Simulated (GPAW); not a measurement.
Wanted: an ASE script for a GPAW 26.7.0 run.

```
Task                : single point
Functional          : PBE
Potentials or basis : GPAW PAW data sets (gpaw-data 1.2.1)
Cutoff              : 600 eV
Basis               : pw
k mesh              : 7 × 7 × 7
Occupations         : fermi-dirac, width 0.05 eV
Spin                : no spin polarisation
Maxiter             : 120
Convergence         : default
```

TaN:

```
Ta N
1.0
     0.00000    2.49114    2.49114
     2.49114    0.00000    2.49114
     2.49114    2.49114    0.00000
Ta N
1 1
Direct
  0.00000 0.00000 0.00000
  0.25000 0.25000 0.25000
```

The cell comes from a database or a generator and needn't be the stable form of this composition.

These files were run (other wordings do the same):

run.py

```python
from ase import Atoms
from ase.dft.bandgap import bandgap
from ase.io import write
from ase.units import GPa
from gpaw import GPAW, PW

atoms = Atoms(['Ta', 'N'],
              cell=[[0.0, 2.49114377, 2.49114377],
                    [2.49114377, 0.0, 2.49114377],
                    [2.49114377, 2.49114377, 0.0]],
              scaled_positions=[[0.0, 0.0, 0.0],
                                [0.25, 0.25, 0.25]],
              pbc=True)

calc = GPAW(mode=PW(600),
            xc='PBE',
            kpts={'size': (7, 7, 7), 'gamma': True},
            occupations={'name': 'fermi-dirac', 'width': 0.05},
            nbands=19,
            maxiter=120,
            txt='gpaw.txt')
atoms.calc = calc
energy = atoms.get_potential_energy()
forces = atoms.get_forces()
stress = atoms.get_stress()
calc.write('gs.gpw')
write('result.traj', atoms)
print(f'Energy: {energy:.6f} eV')
print('Forces (eV/A):')
print(forces.round(4))
print('Stress (GPa):', (stress / GPa).round(3))
print('Fermi level:', round(calc.get_fermi_level(), 4), 'eV')
print(f'Gap: {bandgap(calc)[0]:.4f} eV, direct: {bandgap(calc, direct=True)[0]:.4f} eV')
```

Potentials or basis: GPAW PAW data sets (gpaw-data 1.2.1), pw.

Launch:

```sh
$ OMP_NUM_THREADS=1 python run.py
```

Results of the run:

```json
{
  "Pressure": "-29.4 GPa",
  "Band gap on the k mesh": "none (metal or under the smearing width)"
}
```

Caveat: the cutoff is short for stress and forces, so pressures can be off by a GPa or more; the pressure on the cell as given is tens of GPa.

Run time: 7.6 s on 1 thread of Arm Neoverse V1, on a shared host, peak memory 0.14 GiB.
